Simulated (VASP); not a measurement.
A VASP 6.6.1 relaxation on Mg2Sn

INCAR

```
NBANDS = 16
NSW = 40
EDIFF = 1E-7
ENCUT = 600
SIGMA = 0.02
LASPH = .TRUE.
IBRION = 2
ISIF = 7
EDIFFG = -5E-3
NELM = 75
ISMEAR = -1
PSTRESS = 500
GGA = CA
LCHARG = .FALSE.
LREAL = .FALSE.
LWAVE = .FALSE.
PREC = Accurate
```

KPOINTS

```
KPOINTS created by Atomic Simulation Environment
0
Gamma
6 6 6
0 0 0
```

POSCAR

```
Sn Mg
 1.0000000000000000
    -0.0000000000000000    3.4073116633439788    3.4073116633439788
     3.4073116633439788   -0.0000000000000000    3.4073116633439788
     3.4073116633439788    3.4073116633439788   -0.0000000000000000
 Sn  Mg
   1   2
Cartesian
  0.0000000000000000  0.0000000000000000 -0.0000000000000000
  1.7036558316719894  1.7036558316719894  1.7036558316719894
  5.1109674950159683  5.1109674950159683  5.1109674950159683
```

The recommended LDA PAW datasets give the neutral cell 18 valence electrons.

Command

```
mpirun -np 1 vasp_std
```

OSZICAR

```
N       E                     dE             d eps       ncg     rms          rms(c)
DAV:   1     0.948480619851E+02    0.94848E+02   -0.90944E+03   512   0.126E+03
DAV:   2    -0.120389661033E+01   -0.96052E+02   -0.92799E+02   552   0.304E+02
DAV:   3    -0.903527717585E+01   -0.78314E+01   -0.77926E+01   656   0.763E+01
DAV:   4    -0.924156837028E+01   -0.20629E+00   -0.20627E+00   648   0.135E+01
DAV:   5    -0.924943383595E+01   -0.78655E-02   -0.78654E-02   768   0.236E+00    0.333E+00
DAV:   6    -0.893598472898E+01    0.31345E+00   -0.27537E-01   648   0.204E+00    0.175E+00
DAV:   7    -0.885678130063E+01    0.79203E-01   -0.20730E-01   632   0.255E+00    0.457E-01
DAV:   8    -0.885562264718E+01    0.11587E-02   -0.18096E-02   664   0.148E+00    0.198E-01
DAV:   9    -0.885548095673E+01    0.14169E-03   -0.17854E-03   648   0.513E-01    0.497E-02
DAV:  10    -0.885541926798E+01    0.61689E-04   -0.22622E-04   688   0.928E-02    0.195E-02
...
DAV:   3    -0.615510654552E+01    0.11896E-05   -0.25879E-06   704   0.250E-02    0.142E-03
DAV:   4    -0.615510645748E+01    0.88035E-07   -0.13367E-07   296   0.360E-03
  22 F= 0.87932006E+01 E0= 0.87932032E+01  d E =-.161889E-04
       N       E                     dE             d eps       ncg     rms          rms(c)
DAV:   1    -0.614892413803E+01    0.61824E-02   -0.53185E-04   608   0.377E-01    0.292E-02
DAV:   2    -0.614889909294E+01    0.25045E-04   -0.42768E-05   608   0.109E-01    0.121E-02
DAV:   3    -0.614889433702E+01    0.47559E-05   -0.10483E-05   720   0.502E-02    0.284E-03
DAV:   4    -0.614889398639E+01    0.35063E-06   -0.58981E-07   568   0.726E-03    0.850E-04
DAV:   5    -0.614889393907E+01    0.47314E-07   -0.18198E-08   256   0.139E-03
  23 F= 0.87931972E+01 E0= 0.87931997E+01  d E =-.196300E-04
```

From OUTCAR

```
k-points           NKPTS =     16   k-points in BZ     NKDIM =     16   number of bands    NBANDS=     16

   NELECT =      18.0000    total number of electrons

   dimension x,y,z NGX =    40 NGY =   40 NGZ =   40
   dimension x,y,z NGXF=    80 NGYF=   80 NGZF=   80

  energy-cutoff  :      600.00
  volume of cell :       47.88
      direct lattice vectors                 reciprocal lattice vectors
     0.000000000  2.882088556  2.882088556    -0.173485301  0.173485301  0.173485301
     2.882088556  0.000000000  2.882088556     0.173485301 -0.173485301  0.173485301
     2.882088556  2.882088556  0.000000000     0.173485301  0.173485301 -0.173485301

 k-points in reciprocal lattice and weights: KPOINTS created by Atomic Simulation Env
   0.00000000  0.00000000  0.00000000       0.005
   0.16666667  0.00000000  0.00000000       0.037
   0.33333333  0.00000000  0.00000000       0.037
   0.50000000  0.00000000  0.00000000       0.019
   0.16666667  0.16666667  0.00000000       0.028
   0.33333333  0.16666667  0.00000000       0.111
   0.50000000  0.16666667  0.00000000       0.111
  -0.33333333  0.16666667  0.00000000       0.111
   ...

 E-fermi :   8.1816

 k-point     1 :       0.0000    0.0000    0.0000
  band No.  band energies     occupation
      1     -13.1943      2.00000
      2     -13.1943      2.00000
      3     -13.1943      2.00000
      4     -13.0707      2.00000
      5     -13.0707      2.00000
      6      -3.4586      2.00000
      7       8.3346      0.00095
      8       8.3346      0.00095
      9       8.3346      0.00095
     10      11.5179      0.00000
     11      11.5179      0.00000
     12      11.5179      0.00000
     13      12.6461      0.00000
     14      14.6841      0.00000
     15      14.6841      0.00000
     16      15.6376      0.00000

 k-point     2 :       0.1667    0.0000    0.0000
  band No.  band energies     occupation
      1     -13.1940      2.00000
      2     -13.1894      2.00000
      3     -13.1894      2.00000
      4     -13.0700      2.00000
      5     -13.0700      2.00000
      6      -3.1054      2.00000
      7       6.0804      2.00000
      8       7.9696      1.99995
      9       7.9696      1.99995
     10      11.5825      0.00000
     11      12.0391      0.00000
     12      12.0391      0.00000
     13      13.4130      0.00000
     14      13.4130      0.00000
     15      14.1982      0.00000
     16      15.3807      0.00000

 k-point     3 :       0.3333    0.0000    0.0000
  band No.  band energies     occupation
      1     -13.1939      2.00000
      2     -13.1807      2.00000
      3     -13.1807      2.00000
      4     -13.0676      2.00000
      5     -13.0676      2.00000
      6      -2.1161      2.00000
      7       3.1863      2.00000
      8       7.4730      2.00000
      9       7.4730      2.00000
     10      11.3036      0.00000
     11      11.3820      0.00000
     12      11.3820      0.00000
     13      13.5026      0.00000
     14      14.8871      0.00000
     15      14.8871      0.00000
     16      17.9130      0.00000

 ...

  Total       14.9471549     14.9471549     14.9471549     -0.0000000      0.0000000     -0.0000000
  in kB      500.1694463    500.1694463    500.1694463     -0.0000000      0.0000000     -0.0000000
  external PRESSURE =       0.1694463 kB  Pullay stress =     500.0000000 kB

 POSITION                                       TOTAL-FORCE (eV/Angst)
 -----------------------------------------------------------------------------------
      0.00000      0.00000      0.00000        -0.000000     -0.000000      0.000000
      1.44104      1.44104      1.44104         0.000000      0.000000     -0.000000
      4.32313      4.32313      4.32313        -0.000000      0.000000      0.000000
 -----------------------------------------------------------------------------------
    total drift:                               -0.000000      0.000000     -0.000000

  FREE ENERGIE OF THE ION-ELECTRON SYSTEM (eV)
  ---------------------------------------------------
  free  energy   TOTEN  =        -6.1488939391 eV

  energy  without entropy=       -6.1488888216  energy(sigma->0) =       -6.14889138
```

```tsv
ionic step	ΔH (meV/atom)	volume (Å³)	largest force (eV/Å)	pressure (GPa)	electronic steps
1	0.0	79.12	0.000	-3.02	13
2	22003.5	15.35	0.000	1787.04	12
3	-1987.1	57.76	0.000	19.03	12
4	-2197.6	53.96	0.000	28.15	8
5	-2345.9	47.37	0.000	52.36	8
6	-2347.2	47.92	0.000	49.82	8
7	-2347.2	47.92	0.000	49.82	2
17	-2347.2	47.92	0.000	49.82	2
18	-2347.2	47.92	0.000	49.83	2
19	-2347.2	47.92	0.000	49.84	3
20	-2347.2	47.91	0.000	49.86	3
21	-2347.2	47.91	0.000	49.87	4
22	-2347.2	47.90	0.000	49.92	4
23	-2347.2	47.88	0.000	50.02	5
```

It converged. Results: relaxed cell vector lengths 4.076, 4.076, 4.076 Å; relaxed cell volume 47.88 Å³.

 The volume moved far on the plane waves of the start cell, so a restart from CONTCAR is due.

On sound settings the LDA relaxation ends at 73.56 Å³.

The run took about 3.2 min on one core of a shared host (Intel Xeon Platinum 8488C) and held 0.24 GiB at most.
